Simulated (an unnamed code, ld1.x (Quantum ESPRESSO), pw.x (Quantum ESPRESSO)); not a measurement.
# V (Z = 23): does the PAW potential hold in the solid?

ld1.x (Quantum ESPRESSO) 7.5 input, shortened:

```
&input
   title='V', zed=23., rel=1, dft='PBE', iswitch=3,
   config='[Ar] 3d3 4s2 4p0'
 /
 &inputp
   pseudotype=3, lpaw=.true., tm=.true., lloc=-1, rcloc=2.25,
   nlcc=.true., new_core_ps=.true., rcore=1.10,
   which_augfun='PSQ', rmatch_augfun=1.15
 /
6
3S  1  0   2.00   0.00  1.25  1.45  0.0
4S  2  0   2.00   0.00  1.25  1.45  0.0
3P  2  1   6.00   0.00  1.40  1.75  0.0
4P  3  1   0.00   0.00  1.40  1.75  0.0
3D  3  2   3.00   0.00  1.95  2.55  0.0
3D  3  2   0.00   1.20  1.95  2.55  0.0
 &test
   configts(1)='3s2 3p6 3d3 4s2 4p0'
 /
```

Atomic tests: cutoffs needed: 35 Ry and 50 Ry (the cutoffs (Ry, on a coarse ladder) from which the occupation-weighted sum of valence levels, in a spherical-Bessel basis at the reference potential, stays within 10 and 1 mRy of its value at 400 Ry); ghost test: no extra level below or beside the all-electron valence levels (s, p, d, f tested) (spherical-Bessel basis up to 400 Ry, 20 bohr box); configuration tests: test run stopped at test 5 of 7 (negative rho), 2 before it not solved.

Crystal test: sc V in pw.x 7.5, no spin, 13³ k-points, Fermi–Dirac smearing 0.01 Ry, cutoffs 60/480 Ry. The reference is all-electron LAPW (unnamed code) with the same functional, mesh and smearing; V0 and B0 come from Birch–Murnaghan fits to the pressures at five volumes. Errors are pseudo minus all-electron; Δ is the rms difference of the E(V) curves that follow from these fits, minima aligned, over ±6 % about the mean V0. Mesh and smearing are coarse, so the numbers serve the comparison and aren't converged zero-temperature values; the lattice is a test structure that the element need not adopt.

All-electron: a0 = 2.449 Å (V0 = 14.69 Å³/atom), B0 = 134.7 GPa.

**Question.** How far does the potential miss the all-electron equation of state?

**Answer.** mean pressure error (GPa): +7.05. The pressure does not cross zero within the volumes sampled, so no fit is given. The largest radius (2.55 bohr) exceeds half the bond length (2.31 bohr), so the spheres overlap, which is one possible source of error among others. This is a poor potential for the solid. Atomic configuration tests: test run stopped at test 5 of 7 (negative rho), 2 before it not solved.

| V (Å³/atom) | P all-electron (GPa) | P pseudo (GPa) |
| --- | --- | --- |
| 13.854 | 8.87 | 17.57 |
| 14.218 | 4.70 | 12.44 |
| 14.583 | 1.01 | 7.97 |
| 14.948 | -2.25 | 3.96 |
| 15.312 | -5.14 | 0.47 |

**Question.** At the middle volume, how do free energy and pressure move when the wave cutoff is lowered (ecutrho held at 480 Ry)?

**Answer.**

```
cutoff (Ry)  shift of F (meV/atom)  shift of P (GPa)
         27                 +773.2            -11.66
         36                 +182.2             -8.50
         48                  +11.0             +0.05
```

The run at the middle volume (84 k-points, 8 iterations) took about 15 s on one core of a shared host (Neoverse-V1, 32 threads, 247 GiB, load 23).
